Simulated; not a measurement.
Input, command and steps of a relaxation.

```yaml
crystal:
  lattice:
    - [3.6210984888, 0.0, 0.0]
    - [0.0, 3.6210984888, 0.0]
    - [0.0, 0.0, 4.5755728187]
  atoms:
    - { symbol: Cu, position: [0.0, 0.5, 0.2351] }
    - { symbol: Cu, position: [0.5, 0.0, 0.7649] }
    - { symbol: W, position: [0.0, 0.0, 0.0] }
    - { symbol: W, position: [0.5, 0.5, 0.0] }
basis:
  ecutwfc: 420
kpoints:
  mp_grid: { grid: [6, 6, 4] }
hamiltonian:
  xc: pbe
scf:
  occupations: { method: gaussian, width: 0.1 }
  lower_state_search: "off"
output:
  forces: true
  stress: true
  eigenvalues: true
relax:
  adjacent_minimum: "off"
  f_tol: 0.04
  max_steps: 70
  cell: { stress_tol: 0.4 }
```

```bash
dft run input.yaml --threads 1 --pin off --max-ram 2560MiB --backend cpu --events-out ev --progress --plain --runs-dir out
```

These are results of an electronic-structure code, DFT PBE, scalar-relativistic, plane waves, PAW, not measurements.

Of 11 frames 10 are shown, positions in Å and forces in eV/Å; the SCF threshold varies from step to step. Steps run on the plane waves of an earlier cell, with a Pulay correction in the pressure. The basis is chosen afresh for the last frame, the zero of the energies, and at times for earlier ones too; energy and pressure step there, also at an unchanged geometry.

```xyz
4
Lattice="3.6211 0.0000 0.0000 0.0000 3.6211 0.0000 0.0000 0.0000 4.5756" Properties=species:S:1:pos:R:3:forces:R:3 pbc="T T T" step=1 free_energy_over_end_meV_per_atom=3583.74 pressure_GPa=113.73
Cu    0.0000    1.8105    1.0757    0.0000    0.0000   15.2714
Cu    1.8105    0.0000    3.4999    0.0000    0.0000  -15.2714
W     0.0000    0.0000    0.0000    0.0000    0.0000    0.0000
W     1.8105    1.8105    0.0000    0.0000    0.0000    0.0000
4
Lattice="3.7807 0.0000 0.0000 0.0000 3.7807 0.0000 0.0000 0.0000 4.6775" Properties=species:S:1:pos:R:3:forces:R:3 pbc="T T T" step=2 free_energy_over_end_meV_per_atom=1684.26 pressure_GPa=36.84
Cu    0.0000    1.8903    1.2990    0.0000    0.0000    7.7370
Cu    1.8903    0.0000    3.3784    0.0000    0.0000   -7.7370
W     0.0000    0.0000    0.0000    0.0000    0.0000    0.0000
W     1.8903    1.8903    0.0000    0.0000    0.0000    0.0000
4
Lattice="3.7866 0.0000 0.0000 0.0000 3.7866 0.0000 0.0000 0.0000 4.7408" Properties=species:S:1:pos:R:3:forces:R:3 pbc="T T T" step=3 free_energy_over_end_meV_per_atom=1022.17 pressure_GPa=11.47
Cu    0.0000    1.8933    1.5184    0.0000    0.0000    4.7642
Cu    1.8933    0.0000    3.2224    0.0000    0.0000   -4.7642
W     0.0000    0.0000    0.0000    0.0000    0.0000    0.0000
W     1.8933    1.8933    0.0000    0.0000    0.0000    0.0000
4
Lattice="3.7517 0.0000 0.0000 0.0000 3.7517 0.0000 0.0000 0.0000 4.7515" Properties=species:S:1:pos:R:3:forces:R:3 pbc="T T T" step=4 free_energy_over_end_meV_per_atom=635.69 pressure_GPa=-1.76
Cu    0.0000    1.8759    1.7240    0.0000    0.0000    2.9738
Cu    1.8759    0.0000    3.0275    0.0000    0.0000   -2.9738
W     0.0000    0.0000    0.0000    0.0000    0.0000    0.0000
W     1.8759    1.8759    0.0000    0.0000    0.0000    0.0000
4
Lattice="3.6948 0.0000 0.0000 0.0000 3.6948 0.0000 0.0000 0.0000 4.6558" Properties=species:S:1:pos:R:3:forces:R:3 pbc="T T T" step=5 free_energy_over_end_meV_per_atom=367.42 pressure_GPa=-5.78
Cu    0.0000    1.8474    1.8874    0.0000    0.0000    1.9668
Cu    1.8474    0.0000    2.7685    0.0000    0.0000   -1.9668
W     0.0000    0.0000    0.0000    0.0000    0.0000    0.0000
W     1.8474    1.8474    0.0000    0.0000    0.0000    0.0000
4
Lattice="3.6641 0.0000 0.0000 0.0000 3.6641 0.0000 0.0000 0.0000 4.2089" Properties=species:S:1:pos:R:3:forces:R:3 pbc="T T T" step=7 free_energy_over_end_meV_per_atom=35.01 pressure_GPa=1.32
Cu    0.0000    1.8320    2.0251    0.0000    0.0000    0.6632
Cu    1.8320    0.0000    2.1838    0.0000    0.0000   -0.6632
W     0.0000    0.0000    0.0000    0.0000    0.0000    0.0000
W     1.8320    1.8320    0.0000    0.0000    0.0000    0.0000
4
Lattice="3.7312 0.0000 0.0000 0.0000 3.7312 0.0000 0.0000 0.0000 4.0529" Properties=species:S:1:pos:R:3:forces:R:3 pbc="T T T" step=8 free_energy_over_end_meV_per_atom=2.75 pressure_GPa=-0.54
Cu    0.0000    1.8656    2.0282    0.0000    0.0000   -0.0171
Cu    1.8656    0.0000    2.0247    0.0000    0.0000    0.0171
W     0.0000    0.0000    0.0000    0.0000    0.0000    0.0000
W     1.8656    1.8656    0.0000    0.0000    0.0000    0.0000
4
Lattice="3.7506 0.0000 0.0000 0.0000 3.7506 0.0000 0.0000 0.0000 3.9835" Properties=species:S:1:pos:R:3:forces:R:3 pbc="T T T" step=9 free_energy_over_end_meV_per_atom=0.23 pressure_GPa=0.57
Cu    0.0000    1.8753    1.9918    0.0000    0.0000   -0.0002
Cu    1.8753    0.0000    1.9917    0.0000    0.0000    0.0002
W     0.0000    0.0000    0.0000    0.0000    0.0000    0.0000
W     1.8753    1.8753    0.0000    0.0000    0.0000    0.0000
4
Lattice="3.7782 0.0000 0.0000 0.0000 3.7782 0.0000 0.0000 0.0000 3.9374" Properties=species:S:1:pos:R:3:forces:R:3 pbc="T T T" step=10 free_energy_over_end_meV_per_atom=-0.27 pressure_GPa=-0.32
Cu    0.0000    1.8891    1.9668    0.0000    0.0000    0.0188
Cu    1.8891    0.0000    1.9706    0.0000    0.0000   -0.0188
W     0.0000    0.0000    0.0000    0.0000    0.0000    0.0000
W     1.8891    1.8891    0.0000    0.0000    0.0000    0.0000
4
Lattice="3.7782 0.0000 0.0000 0.0000 3.7782 0.0000 0.0000 0.0000 3.9374" Properties=species:S:1:pos:R:3:forces:R:3 pbc="T T T" step=11 free_energy_over_end_meV_per_atom=0.00 pressure_GPa=-0.35
Cu    0.0000    1.8891    1.9668    0.0000    0.0000    0.0188
Cu    1.8891    0.0000    1.9706    0.0000    0.0000   -0.0188
W     0.0000    0.0000    0.0000    0.0000    0.0000    0.0000
W     1.8891    1.8891    0.0000    0.0000    0.0000    0.0000
```

The start puts this composition into another compound's structure type, which needn't suit it. At the end the space group is P4/mmm (tolerance 0.05 Å).

The k mesh is coarse. Spin–orbit coupling is left out, which can shift energies with elements as heavy as these.

Time and hardware: the PBE cell relaxation behind this (4 atoms in its input) took 2.1 min on one thread (processor not recorded). The program was a development build.
